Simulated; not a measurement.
## Computed properties of MgZnO2 (ordering on wurtzite)

All numbers come from a plane-wave code. The calculation is spin-unpolarised, and the structure need not be a phase that has been made.

MgZnO2 as one 4-atom ordering (P3m1) on the wurtzite lattice, relaxed with r2SCAN. It is trigonal, P3m1 (No. 156); conventional cell a = 3.261 Å, c = 5.129 Å, 11.81 Å³ an atom. Around Mg lie 4 O at 1.96–1.98 Å; around Zn lie 4 O at 1.98 Å; around O lie 3 Zn at 1.98 Å and 1 Mg at 1.98 Å; around O lie 3 Mg at 1.96 Å and 1 Zn at 1.98 Å.

```
CELL_PARAMETERS angstrom
3.26070 0.00000 0.00000
-1.63035 2.82385 0.00000
0.00000 0.00000 5.12914
ATOMIC_POSITIONS crystal
Mg 0.33333 0.66667 0.99129
Zn 0.66667 0.33333 0.49741
O 0.33333 0.66667 0.37801
O 0.66667 0.33333 0.88328
```

Band edges at fixed r2SCAN geometry:
```
 level   k mesh  gap (eV)    kind  edges  least direct gap (eV)
   PBE  12×12×6      1.82  direct      Γ                   1.82
r2SCAN  12×12×6      2.31  direct      Γ                   2.31
 HSE06    6×6×4      3.54  direct      Γ                   3.54
  PBE0    6×6×4      4.24  direct      Γ                   4.24
```
PBE: smearing of 0.02 eV; the others have fixed occupations.
Wave cutoffs: 420 eV, 500 eV (r2SCAN).

With HSE06 the gap is 3.54 eV and direct, at Γ. With r2SCAN, at Γ the top three valence levels group as 2+1 from the top, spread over 258 meV.

r2SCAN covers 29 % of the step from PBE to HSE06, while HSE06 needs about 4 times r2SCAN's cost (on a coarser mesh). Among these functionals the gap stays direct.

r2SCAN (ground state on 9×9×4): The clamped-ion dielectric constant comes out as 3.44 along x and y, 3.42 along z. Born charges, averaged over directions: Mg +1.88, Zn +2.02, O -2.04 to -1.86 e.

The meshes of the hybrids are coarse, so their gaps aren't converged to the digits shown.

The splittings at Γ are without spin-orbit coupling, which regroups them where it is of like size or larger.

Run times: 7 timed runs behind this (inputs of 4 atoms) took 9.5 s to 4.8 min of wall time each (median 60 s), on 2 threads of Arm Neoverse V1. For example: PBE band structure, 9.5 s; r2SCAN single point, 16 s; r2SCAN relaxation, 39 s; PBE relaxation, 60 s; HSE06 single point, 64 s; PBE0 single point, 66 s. Launch command: `dft run input.yaml --threads 2 --pin off --max-ram 2211MiB --backend cpu --events-out ev --progress --plain --runs-dir out`. The times give a sense of scale, and aren't a controlled comparison. The hosts were shared with other jobs. The program was a development build.
